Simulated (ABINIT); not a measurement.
# PtS in ABINIT: convergence with cutoff

The system is PtS.

```xyz
2
Lattice="3.5288 0.0000 0.0000 -1.7644 3.0560 0.0000 0.0000 0.0000 3.4439" Properties=species:S:1:pos:R:3 pbc="T T T"
Pt    0.0000    0.0000    0.0000
S     1.7644    1.0187    1.7219
```

The cell comes from a database or a generator and needn't be the stable form of this composition.

| Quantity | Value |
| --- | --- |
| Program | ABINIT 10.8.3 (patched build) |
| Task | single point |
| Functional | LDA |
| Potentials or basis | JTH PAW LDA v2.0 |
| Cutoff | 218 eV |
| k mesh | 9 × 9 × 8 |
| Occupations | fermi-dirac, width 0.05 eV |
| Spin | no spin polarisation |

These are the settings of the first run; the series varies cutoff, with any setting tied to it.

Hardware: 1 thread of Arm Neoverse V2, on a shared host.

Problem. The values tried are 8 Ha, 10 Ha, 12 Ha, 14 Ha, 17 Ha, 20 Ha, 23 Ha, 27 Ha, 32 Ha, loosest first. From which on does the energy stay within 1 meV/atom of the tightest run that finished?

Solution. From 27 Ha on.

```
cutoff  energy less the tightest run, at zero smearing (meV/atom)  SCF cycles  CPU time (s)  peak memory (GiB)
  8 Ha                                                     291.95          13           7.1               0.09
 10 Ha                                                     116.07          14           9.2               0.09
 12 Ha                                                      39.67          15            15                0.1
 14 Ha                                                      16.72          15            16                0.1
 17 Ha                                                       8.84          15            22               0.11
 20 Ha                                                       3.09          15            30               0.12
 23 Ha                                                       1.12          15            33               0.13
 27 Ha                                                       0.53          14            38               0.14
 32 Ha                                                       0.00          17            63               0.15
```

The tightest run that finished is the yardstick and may itself not be fully converged.

 The run has no spin-orbit coupling, so splittings on Pt are missing.
